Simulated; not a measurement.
The calculation used DFT PBE, scalar-relativistic, plane waves, PAW. All cells share a 420 eV cutoff and Γ-centred k meshes spaced at most about 0.3 Å⁻¹ (about 0.25 or finer for metals, 2π included). No spin polarisation.

These are static total energies at zero pressure.

Two forms of Na₃GeBH₂ were relaxed alike.

1. Space group P-62m (No. 189), hexagonal, a = 6.986 Å, c = 3.727 Å. Na has 2 H at 2.11 Å; around Ge lie 2 B at 1.86 Å; B is surrounded by 2 Ge at 1.86 Å; around H lie 3 Na at 2.11 Å.

2. Space group P-3m1 (No. 164), trigonal, a = 6.620 Å, c = 3.656 Å. Around Na lie 2 H at 2.31 Å; Ge is surrounded by 2 B at 1.83 Å; around B lie 2 Ge at 1.83 Å; H is surrounded by 3 Na at 2.31 Å.

Task: Which is lower in energy, and by how much?

Result: Cell 1 is lower, by 19 meV/atom. Cell 1 has space group P-62m (No. 189), 22.5 Å³/atom and no gap on its mesh; cell 2 has space group P-3m1 (No. 164), 19.8 Å³/atom and a gap of 0.04 eV. The lower one is the more open, so pressure narrows the difference. Even the lower one lies +0.24 eV/atom against the reference forms of the elements (uncorrected), so neither is stable at this level. Both come from invented guesses. The lowest form computed isn't among them: it has space group Cm (No. 8), 17.2 Å³/atom and lies 261 meV/atom below the best shown.

The k mesh leaves some 4 meV/atom of noise in the energy of each metallic cell. With hydrogen, zero-point motion can shift such differences by 10 meV/atom or more. Cells relaxed within their symmetry can be saddle points. Some candidate types were left out of the draw beforehand, so a known form may be missing.
